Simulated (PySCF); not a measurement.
Electrostatic solvation of a mixed set.

All values: wB97X-D/pcSseg-2 (PySCF, non-relativistic), each on one gas-phase PBE0-D3(BJ)/def2-TZVP geometry that isn't relaxed in the solvent. The solvent is an IEF-PCM continuum (Bondi radii, 1.10 Å for H, scaled by 1.2). Specific hydrogen bonds and non-electrostatic terms are outside this model.

Problem. Order them by E(solvent) − E(gas) in chloroform (ε = 4.711), most negative first (kcal/mol).
A. maleic anhydride (`O=C1C=CC(=O)O1`)
B. `[O:1]=[P:2]([OH:3])([OH:4])[OH:5]` with O1–P2–O3–H 46°, O1–P2–O4–H 24°, O1–P2–O5–H -179°
C. `c1n[nH]cp1`

Solution. B (-11.3), A (-6.2), C (-5.1).

```csv
SMILES,charge,ΔE (kcal/mol),polarisation term (kcal/mol),HOMO shift (eV),dipole gas (D),dipole solvent (D),atoms
O=P(O)(O)O,0,-11.3,-12.3,-0.18,3.32,3.90,8
O=C1C=CC(=O)O1,0,-6.2,-7.1,0.00,4.25,5.07,9
c1n[nH]cp1,0,-5.1,-5.8,+0.01,2.46,3.14,8
```

The polarisation term is half the interaction of the solute with the induced surface charges.

wB97X-D is run here without its empirical dispersion term; that term would change no orbital, density or response property at a fixed geometry.

Time and hardware: 6 timed runs behind this (wB97X-D/pcSseg-2 NMR shielding; inputs of 8 to 9 atoms) took 40 to 44 s of wall time each (median 41 s), on one thread of Arm Neoverse N1 or Arm Neoverse V1. The hosts were shared with other jobs.
